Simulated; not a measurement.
Computed with DFT PBE, scalar-relativistic, plane waves, PAW. All cells share a 420 eV cutoff and Γ-centred k meshes spaced at most about 0.3 Å⁻¹ (about 0.25 or finer for metals, 2π included). Collinear spin in cells that started with moments and kept them past the coarse steps, no spin elsewhere.

These are static total energies at zero pressure. All come from trial cells, and lower structures may exist.

Problem. Which of these relaxed structures of EuMg2 is the lowest in energy?
A.

Space group F-43m (No. 216). a = 7.446 Å, b = 7.446 Å, c = 7.446 Å, α = 90.00°, β = 90.00°, γ = 90.00°
```
atom  site  symmetry       x       y       z
  Eu    4a      -43m  0.0000  0.0000  0.0000
  Mg    4d      -43m  0.2500  0.2500  0.7500
  Mg    4b      -43m  0.5000  0.0000  0.0000
```

B.

Space group P6/mmm (No. 191). a = 5.393 Å, b = 5.393 Å, c = 3.431 Å, α = 90.00°, β = 90.00°, γ = 120.00°
```csv
atom,site,symmetry,x,y,z
Eu,1a,6/mmm,0.0000,0.0000,0.0000
Mg,2d,-6m2,0.3333,0.6667,0.5000
```

Solution. B. It has space group P6/mmm (No. 191); the next, A, with space group F-43m (No. 216), lies 273 meV/atom higher. Largest moments: B 6.9 μB, A 6.9 μB. Counting all near atoms (those within 1.25 times the shortest distance at each site; a plus sign parts nearer from farther groups; a slash parts the counts of unlike sites), the lowest has Eu 14, Mg 3+8 and the next has Eu 4+6, Mg 8/4+6.

The 4f shell of Eu is treated without a Hubbard U, which places its levels poorly. Another magnetic order may lie lower. Cells relaxed within their symmetry can be saddle points. The part of the Crystallography Open Database at hand lists EuMg2 in space group No. 194, which no cell shown has. Some types were kept out of the candidates beforehand, so the set may lack a known form.

Of two of the runs behind this (PBE cell relaxation; inputs of 3 atoms), the shorter took 3 min of wall time and the longer 3.1 min, on one thread of AMD EPYC 7R43 (Zen 3) or Arm Neoverse V2. Launch command: `dft run input.yaml --threads 1 --pin off --max-ram 2560MiB --backend cpu --events-out ev --progress --plain --runs-dir out`. The hosts were shared, and the program was a development build.
